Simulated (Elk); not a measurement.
## A metal with nuclear charge 38.17 (Sr–Y)

In a virtual crystal each site holds one averaged atom with a fractional nuclear charge, a model of a random alloy or of doping without local disorder.

Elk 11.2.3 (with local patches), all-electron APW+lo, PBE, scalar-relativistic bands, R·Kmax = 7.5, lmax = 8, energies extrapolated to zero smearing, Fermi–Dirac smearing of 0.082 eV, spheres of 2.60 bohr, meshes bcc 12×12×12, fcc 11×11×11, hcp 11×11×6; all structures at 51.28 Å³/atom, hcp at c/a = 1.62. For eight real non-magnetic metals such differences agreed with a second LAPW code within 2 meV/atom on the same meshes, but the meshes themselves leave up to 10 meV/atom. N(EF) comes from the interpolated density of states. The volume was set, not relaxed.

| structure | E − E(bcc, no spin) (meV/atom) | N(EF), interpolated DOS (states/eV/atom) |
| --- | --- | --- |
| bcc | 0.0 | ? |
| fcc | -1.2 | 1.58 |
| hcp | 3.4 | ? |

**Question.** What belongs in the row "hcp", column "N(EF), interpolated DOS (states/eV/atom)"?

**Answer.** 1.88.

**Question.** Fill in "N(EF), interpolated DOS (states/eV/atom)" for the row "bcc".

**Answer.** 1.50.

Time and hardware: 3 timed runs behind this took 9 to 29 s of wall time each, on one thread of Arm Neoverse V2. Launch command: `OMP_NUM_THREADS=1 elk`. The hosts were shared, so the times are rough.
